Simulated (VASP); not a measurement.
## CdF2: vacancies and antisites compared

Wanted: a map of the native defects of CdF2, all in one supercell and at one level. The start is a cell from a database of measured crystal structures.

Calculated with VASP 6.6.1; LDA; plane waves and PAW (Cd, F), in the first sound run; inputs show where later runs differ.

## 1. The host crystal

The structure is cubic, space group Fm-3m (No. 225). The conventional cell has a = 5.388 Å, b = 5.388 Å, c = 5.388 Å, α = 90.00°, β = 90.00°, γ = 90.00°. Nearest to Cd lie 8 F at 2.33 Å. F has 4 Cd at 2.33 Å nearest. Farther neighbours and most contacts between anions are not listed.

Coordinates:

```xyz
3
Lattice="0.0000 2.6940 2.6940 2.6940 0.0000 2.6940 2.6940 2.6940 0.0000" Properties=species:S:1:pos:R:3 pbc="T T T"
Cd    0.0000    0.0000    0.0000
F     4.0410    4.0410    4.0410
F     1.3470    1.3470    1.3470
```

## 2. The host at zero pressure

The later steps need the crystal at this functional's own lattice; a raised cutoff keeps the stress reliable while the cell changes.

Contents of INCAR:

```
SYSTEM = CdF2
PREC = Accurate
ENCUT = 520
EDIFF = 1E-06
NELM = 120
ISMEAR = 0
SIGMA = 0.05
LREAL = .FALSE.
ALGO = Normal
GGA = CA
NBANDS = 19
LORBIT = 11
LWAVE = .FALSE.
LCHARG = .FALSE.
KPAR = 8
IBRION = 2
NSW = 40
ISIF = 3
EDIFFG = -0.02
POTIM = 0.4
```

Contents of POSCAR:

```
CdF2
1.0
    0.0000000000      2.6940000000      2.6940000000
    2.6940000000      0.0000000000      2.6940000000
    2.6940000000      2.6940000000      0.0000000000
Cd F
1 2
Direct
    0.0000000000      0.0000000000      0.0000000000
    0.7500000000      0.7500000000      0.7500000000
    0.2500000000      0.2500000000      0.2500000000
```

Contents of KPOINTS:

```
Automatic mesh
0
Gamma
6 6 6
0 0 0
```

PAW data sets: Cd and F (LDA family, release 64).

The run is started by

```sh
$ mpirun -np 8 vasp_std
```

Output:

```text
[banner, memory and clock lines left out]
running    8 mpi-ranks, on    1 nodes
 distrk:  each k-point on    1 cores,    8 groups
 distr:  one band on    1 cores,    1 groups

 POSCAR found type information on POSCAR CdF
 POSCAR found :  2 types and       3 ions
|                                                                             |
|           W    W    AA    RRRRR   N    N  II  N    N   GGGG   !!!           |
|           W    W   A  A   R    R  NN   N  II  NN   N  G    G  !!!           |
|           W    W  A    A  R    R  N N  N  II  N N  N  G       !!!           |
|           W WW W  AAAAAA  RRRRR   N  N N  II  N  N N  G  GGG   !            |
|           WW  WW  A    A  R   R   N   NN  II  N   NN  G    G                |
|           W    W  A    A  R    R  N    N  II  N    N   GGGG   !!!           |
|                                                                             |
|     For optimal performance we recommend to set                             |
|       NCORE = 2 up to number-of-cores-per-socket                            |
|     NCORE specifies how many cores store one orbital (NPAR=cpu/NCORE).      |
|     This setting can greatly improve the performance of VASP for DFT.       |
|     The default, NCORE=1 might be grossly inefficient on modern             |
|     multi-core architectures or massively parallel machines. Do your        |
|     Unfortunately you need to use the default for GW and RPA                |
|     calculations (for HF NCORE is supported but not extensively tested      |
|     yet).                                                                   |
|                                                                             |

 LDA part: xc-table for (Slater(with rela. corr.)+CA(PZ))
 , standard interpolation
 POSCAR, INCAR and KPOINTS ok, starting setup
 FFT: planning ... GRIDC
 FFT: planning ... GRID_SOFT
 FFT: planning ... GRID
 WAVECAR not read
 entering main loop
       N       E                     dE             d eps       ncg     rms          rms(c)
DAV:   1     0.194877864683E+03    0.19488E+03   -0.15785E+04   632   0.140E+03
DAV:   2    -0.558104697955E+01   -0.20046E+03   -0.19273E+03   652   0.352E+02
DAV:   3    -0.142390630410E+02   -0.86580E+01   -0.86295E+01   679   0.803E+01
DAV:   4    -0.142822703309E+02   -0.43207E-01   -0.43204E-01   653   0.580E+00
DAV:   5    -0.142824232600E+02   -0.15293E-03   -0.15293E-03   683   0.318E-01    0.991E+00
DAV:   6    -0.127425435642E+02    0.15399E+01   -0.38583E+00   775   0.374E+01    0.748E+00
DAV:   7    -0.127515006746E+02   -0.89571E-02   -0.70886E-01   614   0.800E+00    0.428E+00
DAV:   8    -0.127245095084E+02    0.26991E-01   -0.14828E-01   632   0.352E+00    0.713E-01
DAV:   9    -0.127155107414E+02    0.89988E-02   -0.30372E-02   749   0.216E+00    0.945E-02
DAV:  10    -0.127157707969E+02   -0.26006E-03   -0.29114E-03   641   0.579E-01    0.732E-02
DAV:  11    -0.127157938771E+02   -0.23080E-04   -0.12287E-04   681   0.181E-01    0.422E-02
DAV:  12    -0.127157846379E+02    0.92392E-05   -0.53169E-05   641   0.720E-02    0.814E-03
DAV:  13    -0.127157850397E+02   -0.40183E-06   -0.34727E-06   638   0.168E-02
   1 F= -.12715785E+02 E0= -.12715785E+02  d E =-.127158E+02
 curvature:   0.00 expect dE= 0.000E+00 dE for cont linesearch  0.000E+00
 trial: gam= 0.00000 g(F)=  0.195E-45 g(S)=  0.512E-01 ort = 0.000E+00 (trialstep = 0.100E+01)
 search vector abs. value=  0.512E-01
 bond charge predicted
       N       E                     dE             d eps       ncg     rms          rms(c)
DAV:   1    -0.133129703111E+02   -0.59719E+00   -0.10978E+01   632   0.384E+01    0.575E+00
DAV:   2    -0.127814574084E+02    0.53151E+00   -0.17784E+00   638   0.126E+01    0.124E+00
DAV:   3    -0.127457244737E+02    0.35733E-01   -0.77694E-02   643   0.617E+00    0.120E+00
DAV:   4    -0.127408353838E+02    0.48891E-02   -0.13860E-02   666   0.142E+00    0.832E-01
DAV:   5    -0.127395480827E+02    0.12873E-02   -0.34331E-03   608   0.728E-01    0.136E-01
DAV:   6    -0.127393811109E+02    0.16697E-03   -0.75188E-04   758   0.576E-01    0.250E-02
DAV:   7    -0.127393886435E+02   -0.75327E-05   -0.56862E-05   608   0.647E-02    0.151E-02
DAV:   8    -0.127393878244E+02    0.81915E-06   -0.30939E-06   517   0.302E-02
   2 F= -.12739388E+02 E0= -.12739388E+02  d E =-.236028E-01
 trial-energy change:   -0.023603  1 .order   -0.022647   -0.051214    0.005921
 step:   0.9050(harm=  0.8964)  dis= 0.00000  next Energy=   -12.739668 (dE=-0.239E-01)
 bond charge predicted
       N       E                     dE             d eps       ncg     rms          rms(c)
DAV:   1    -0.127447942762E+02   -0.54056E-02   -0.99242E-02   632   0.372E+00    0.550E-01
DAV:   2    -0.127400418099E+02    0.47525E-02   -0.15924E-02   632   0.119E+00    0.127E-01
DAV:   3    -0.127397105226E+02    0.33129E-03   -0.70283E-04   643   0.549E-01    0.134E-01
DAV:   4    -0.127396639030E+02    0.46620E-04   -0.10888E-04   669   0.128E-01    0.902E-02
DAV:   5    -0.127396508841E+02    0.13019E-04   -0.26202E-05   608   0.584E-02    0.961E-03
DAV:   6    -0.127396496695E+02    0.12145E-05   -0.54607E-06   659   0.498E-02    0.197E-03
DAV:   7    -0.127396497237E+02   -0.54115E-07   -0.45106E-07   304   0.614E-03
   3 F= -.12739650E+02 E0= -.12739650E+02  d E =-.238647E-01
 curvature:  -0.45 expect dE=-0.227E-06 dE for cont linesearch -0.227E-06
 trial: gam=-0.00315 g(F)=  0.970E-46 g(S)=  0.511E-06 ort = 0.162E-03 (trialstep = 0.981E+00)
 search vector abs. value=  0.105E-09
 reached required accuracy - stopping structural energy minimisation
```

Wall time 5.2 s (8 MPI ranks of AMD EPYC 7R43, shared host); peak memory 1.1 GiB.

Lines that name or quote the potential files are left out of all logs, and their timing lines are given in words.

OUTCAR, selected parts (step 2):

```text
ion  position               nearest neighbor table
   1  0.000  0.000  0.000-   2 2.33   2 2.33   2 2.33   2 2.33   3 2.33   3 2.33   3 2.33   3 2.33

  LATTYP: Found a face centered cubic cell.
 ALAT       =     5.3880000000

 Subroutine GETGRP returns: Found 48 space group operations
 (whereof 48 operations were pure point group operations)

The static configuration has the point symmetry O_h .

 Found     16 irreducible k-points:

   k-points           NKPTS =     16   k-points in BZ     NKDIM =     16   number of bands    NBANDS=     19

   dimension x,y,z NGX =    28 NGY =   28 NGZ =   28
   dimension x,y,z NGXF=    56 NGYF=   56 NGZF=   56

   ENCUT  =  520.0 eV  38.22 Ry    6.18 a.u.   7.08  7.08  7.08*2*pi/ulx,y,z

   NELECT =      26.0000    total number of electrons

 k-points in reciprocal lattice and weights: Automatic mesh
   0.00000000  0.00000000  0.00000000       0.005
   0.16666667  0.00000000  0.00000000       0.037
   0.33333333  0.00000000  0.00000000       0.037
   0.50000000  0.00000000  0.00000000       0.019
   0.16666667  0.16666667  0.00000000       0.028
   0.33333333  0.16666667  0.00000000       0.111
   0.50000000  0.16666667  0.00000000       0.111
  -0.33333333  0.16666667  0.00000000       0.111
  -0.16666667  0.16666667  0.00000000       0.056
[...]
-0.33333333  0.33333333  0.16666667       0.111
  -0.33333333  0.50000000  0.16666667       0.056

 average (electrostatic) potential at core
       1 -39.5305       2 -77.6484       3 -77.6484

 E-fermi :  -1.0938

 k-point     1 :       0.0000    0.0000    0.0000
  band No.  band energies     occupation
    ...
      9      -2.4531      2.00000
     10      -2.4531      2.00000
     11      -1.7618      2.00000
     12      -1.7618      2.00000
     13      -1.7618      2.00000
     14       1.6029      0.00000
     15      11.1528      0.00000
     16      11.1528      0.00000
     17      11.1528      0.00000
     18      16.1483      0.00000
    ...

 k-point     2 :       0.1667    0.0000    0.0000
  band No.  band energies     occupation
    ...
      9      -2.6286      2.00000
     10      -2.6286      2.00000
     11      -2.0613      2.00000
     12      -1.7647      2.00000
     13      -1.7647      2.00000
     14       2.6245      0.00000
     15      10.0369      0.00000
     16      11.5880      0.00000
     17      11.5880      0.00000
     18      17.7160      0.00000
    ...

 k-point     3 :       0.3333    0.0000    0.0000
  band No.  band energies     occupation
    ...
      9      -3.0980      2.00000
     10      -3.0980      2.00000
     11      -3.0472      2.00000
     12      -1.7225      2.00000
     13      -1.7225      2.00000
     14       4.5819      0.00000
     15       8.5480      0.00000
     16      12.5724      0.00000
     17      12.5724      0.00000
     18      17.0574      0.00000
    ...

  Total       -0.0036372     -0.0036372     -0.0036372     -0.0000000     -0.0000000      0.0000000
  in kB       -0.1551834     -0.1551834     -0.1551834     -0.0000000     -0.0000000      0.0000000
  external PRESSURE =      -0.1551834 kB  Pullay stress =       0.0000000 kB

  energy-cutoff  :      520.00
  volume of cell :       37.55
      direct lattice vectors                 reciprocal lattice vectors
     0.000000000  2.657868648  2.657868648    -0.188120658  0.188120658  0.188120658
     2.657868648  0.000000000  2.657868648     0.188120658 -0.188120658  0.188120658
     2.657868648  2.657868648  0.000000000     0.188120658  0.188120658 -0.188120658

 POSITION                                       TOTAL-FORCE (eV/Angst)
 -----------------------------------------------------------------------------------
      0.00000      0.00000      0.00000        -0.000000      0.000000     -0.000000
      3.98680      3.98680      3.98680        -0.000000     -0.000000      0.000000
      1.32893      1.32893      1.32893         0.000000      0.000000     -0.000000
 -----------------------------------------------------------------------------------
    total drift:                                0.000000      0.000000      0.000000

  FREE ENERGIE OF THE ION-ELECTRON SYSTEM (eV)
  ---------------------------------------------------
  free  energy   TOTEN  =       -12.7396497237 eV

  energy  without entropy=      -12.7396497237  energy(sigma->0) =      -12.73964972

 reached required accuracy - stopping structural energy minimisation

 total charge
# of ion       s       p       d       tot
------------------------------------------
    1        0.249   0.221   9.687  10.157
    2        1.730   4.322   0.000   6.052
    3        1.730   4.322   0.000   6.052
--------------------------------------------------
tot          3.709   8.865   9.687  22.261

[... 3 further parts left out ...]
```

CONTCAR:

```
CdF2
   1.00000000000000
     0.0000000000000000    2.6578686476092943    2.6578686476092943
     2.6578686476092943    0.0000000000000000    2.6578686476092943
     2.6578686476092943    2.6578686476092943    0.0000000000000000
  Cd              F
     1     2
Direct
     0.0000000000000000    0.0000000000000000    0.0000000000000000
     0.7500000000000000    0.7500000000000000    0.7500000000000000
     0.2500000000000000    0.2500000000000000    0.2500000000000000
```

The gap is read on the k-mesh alone, so it is an upper bound where the band edges lie off the mesh. The run keeps the 48 symmetry operations of its start, so it cannot find a distortion of lower symmetry.

Step by step:

| step | energy less that of the first step (eV) | largest force (eV/Å) | pressure (GPa) | volume (Å³) |
| --- | --- | --- | --- | --- |
| 1 | 0.0000 | 0.0000 | -4.72 | 39.10 |
| 2 | -0.0236 | 0.0000 | 0.57 | 37.39 |
| 3 | -0.0239 | 0.0000 | -0.02 | 37.55 |

| conventional cell, symmetrised | before | after | change |
| --- | --- | --- | --- |
| a (Å) | 5.388 | 5.316 | -1.3 % |
| b (Å) | 5.388 | 5.316 | -1.3 % |
| c (Å) | 5.388 | 5.316 | -1.3 % |
| volume (Å³/atom) | 13.03 | 12.52 | -4.0 % |

Final coordinates:

```xyz
3
Lattice="0.0000 2.6579 2.6579 2.6579 0.0000 2.6579 2.6579 2.6579 0.0000" Properties=species:S:1:pos:R:3 pbc="T T T"
Cd    0.0000    0.0000    0.0000
F     3.9868    3.9868    3.9868
F     1.3289    1.3289    1.3289
```

Numbers from this step:

```yaml
electronic_cycles: 28
electrons: 26
free_energy_toten: -12.74 eV
fermi_energy: -1.094 eV
labelled_metallic_from_the_levels_on_this_mesh: no
gap_on_the_k_mesh: 2.960 eV
least_direct_gap_on_the_k_mesh: 3.365 eV
```

The run ended after 3 ionic steps, 0.024 eV below its first step, once forces and stress met EDIFFG = -0.02.

(Part 1 of 14 ends here.)

[Lines on the potential files, build, host, timing and source positions are cut from VASP's logs without a mark.]

[Logs are printed without paths, hosts, clocks, repeated set-up lines and the standing remarks that a program may print on its own settings, such as how far it seeks lower states.]

[Hosts, paths, dates, database ids (printed as entryN), source tags and the programs' standing remarks are cut or masked in the printed files.]

[In band tables of VASP the shares of atoms and orbitals are scaled to a sum of 1 inside the atoms' spheres.]

[Runs that stopped without an error message from VASP are left out.]
